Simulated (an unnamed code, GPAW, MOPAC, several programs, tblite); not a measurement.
What each method gives for PbBrI (Janus 1T monolayer)

PbBrI (Janus 1T monolayer), relaxed with r2SCAN in the unnamed code, was computed with several methods. In-plane lattice: a = 4.538 Å, b = 4.538 Å, γ = 120.0°; thickness between the outer nuclei 3.51 Å. Pb is surrounded by 3 Br at 3.07 Å and 3 I at 3.25 Å; Br is surrounded by 3 Pb at 3.07 Å; I is surrounded by 3 Pb at 3.25 Å. Values at 0 K without nuclear motion; spin polarisation is off, and the phase may be a hypothetical one.

```
CELL_PARAMETERS angstrom
4.53751 0.00000 0.00000
-2.26875 3.92960 0.00000
0.00000 0.00000 30.49695
ATOMIC_POSITIONS crystal
Pb 0.00000 0.00000 0.29869
Br 0.33333 0.66667 0.35090
I 0.66667 0.33333 0.23575
```
The sheet repeats along a and b alone.

Gaps and times are for a single point on this cell. Times are rough, from shared hosts (Arm Neoverse V2), and each method has its own mesh and cell size. PM6 (MOPAC), PM7 (MOPAC), GFN1-xTB (tblite), GFN2-xTB (tblite) treat a cluster of cells at its zone centre, which samples few k points: where these miss a band edge, the gap comes out too large for that reason alone. Gaps from k meshes are read at a limited set of points (mesh, symmetry points, PBE's band edges), so each method's own least gap may be somewhat smaller. xTB and the PM methods were fitted mostly to molecules, and can miss a solid's gap by electronvolts. Minimal bases can be far off for gaps. GLLB-SC's gap includes the derivative discontinuity. d marks a direct gap, i an indirect one (no mark: not told apart), a dash a value that wasn't computed or didn't pass its checks.

```json
{"method": "PM6 (MOPAC)", "kind": "semi-empirical", "gap (eV)": "5.51", "atoms computed": "27"}
{"method": "GFN1-xTB (tblite)", "kind": "tight binding", "gap (eV)": "3.55", "atoms computed": "27"}
{"method": "GFN2-xTB (tblite)", "kind": "tight binding", "gap (eV)": "5.32", "atoms computed": "27"}
{"method": "PM7 (MOPAC)", "kind": "semi-empirical", "gap (eV)": "6.91", "atoms computed": "27"}
{"method": "light PBE (260 eV and a coarse mesh)", "kind": "light plane-wave", "gap (eV)": "2.72 i", "atoms computed": "3", "processor time": "3.9 s"}
{"method": "PBE/single zeta (GPAW)", "kind": "small basis", "gap (eV)": "2.58 i", "atoms computed": "3"}
{"method": "PBE", "kind": "semilocal", "gap (eV)": "2.70 i", "atoms computed": "3", "processor time": "13 s"}
{"method": "r2SCAN", "kind": "semilocal", "gap (eV)": "3.12 i", "atoms computed": "3", "processor time": "36 s"}
{"method": "GLLB-SC (GPAW)", "kind": "model potential", "gap (eV)": "4.65", "atoms computed": "3"}
```

Against r2SCAN (3.12 eV) and with closed or daggered gaps left aside, the nearest gap at the points sampled is that of light PBE (260 eV and a coarse mesh) (-0.40 eV) and the farthest that of PM7 (MOPAC) (+3.79 eV). r2SCAN is only a yardstick of convenience: semilocal gaps usually lie below measured ones, which GLLB-SC and hybrids aim to mend.

Spin-orbit coupling is left out; in compounds of Pb, Bi, Tl or Hg it can lower a gap by up to about 1 eV, split its edges or invert the bands.
